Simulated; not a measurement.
**What strain does to KCaF₃ (cubic perovskite)**

KCaF₃ (cubic perovskite), relaxed with r2SCAN. Space group Pm-3m (No. 221), cubic; conventional cell a = 4.416 Å, 17.22 Å³ an atom. Around K lie 12 F at 3.12 Å; around Ca lie 6 F at 2.21 Å; around F lie 2 Ca at 2.21 Å and 4 K at 3.12 Å.

The axes x, y and z are those of this cell:
```
K Ca F
1.0
     4.41602    0.00000    0.00000
     0.00000    4.41602    0.00000
     0.00000    0.00000    4.41602
K Ca F
1 1 3
Cartesian
  0.0000 0.0000 0.0000
  2.2080 2.2080 2.2080
  2.2080 2.2080 0.0000
  2.2080 0.0000 2.2080
  0.0000 2.2080 2.2080
```

Unstrained: With PBE the valence top lies at R and the conduction bottom at Γ, 6.349 eV higher; the smallest vertical gap, at Γ, is 6.499 eV. r2SCAN gives an indirect gap of 7.140 eV, from R to Γ; the least direct gap is 7.280 eV at Γ. HSE06 gives an indirect gap of 8.376 eV, from R to Γ; the least direct gap is 8.539 eV at Γ. Meshes: PBE 6×6×6, r2SCAN 6×6×6, HSE06 4×4×4. Strains are changes of length per length. After each strain the atoms were relaxed again with r2SCAN within the symmetry that the strain leaves, so tilts or polar shifts that break it weren't tested; points keep the names that they have in the unstrained zone. Simulation only: spin-unpolarised, and no claim that this is the phase found in nature.

Changes of the least gap in eV (an overlap counts as a negative gap):
```tsv
strain	volume change (%)	space group	PBE	r2SCAN	HSE06	energy rise, r2SCAN (meV/atom)
isotropic +2.5 % on every length	+7.7	Pm-3m	-0.336	-0.345	-0.362	15.2
epitaxial +2.5 % in the xy plane, free normal strain -0.72 %	+4.3	P4/mmm	-0.206	-0.213	-0.224	8.6
epitaxial -2.5 % in the xy plane, free normal strain +0.80 %	-4.2	P4/mmm	+0.200	+0.204	+0.214	10.2
uniaxial -0.5 % along x	-0.5	P4/mmm	+0.023	+0.023	+0.024	0.2
```

Isotropic +2.5 % on every length. HSE06: the gap goes from 8.376 to 8.014 eV (-0.362 eV). Stress change with r2SCAN, compression positive: xx -3.43, yy -3.43, zz -3.43 GPa. For HSE06, dE_g/d ln V = -4.9 eV over this step.

Epitaxial +2.5 % in the xy plane, free normal strain -0.72 %. HSE06: the gap goes from 8.376 to 8.152 eV (-0.224 eV). Stress change with r2SCAN, compression positive: xx -3.00, yy -3.00, zz +0.01 GPa.

Epitaxial -2.5 % in the xy plane, free normal strain +0.80 %. HSE06: the gap goes from 8.376 to 8.590 eV (+0.214 eV). Stress change with r2SCAN, compression positive: xx +4.06, yy +4.06, zz +0.02 GPa.

Uniaxial -0.5 % along x, other directions held. HSE06: the gap goes from 8.376 to 8.400 eV (+0.024 eV). Stress change with r2SCAN, compression positive: xx +0.65, yy +0.10, zz +0.10 GPa.

The meshes of the hybrids are coarse, so their gaps aren't converged to the digits shown.

Wall time of the runs with 5 atoms in the input: PBE single point (5 runs), 1.6 to 2.9 s each; r2SCAN single point (5 runs), 4.7 to 8.9 s each; HSE06 single point (5 runs), 35 to 44 s each. They ran on 2 threads (processor not recorded). The times give a sense of scale, and aren't a controlled comparison. The program was a development build.
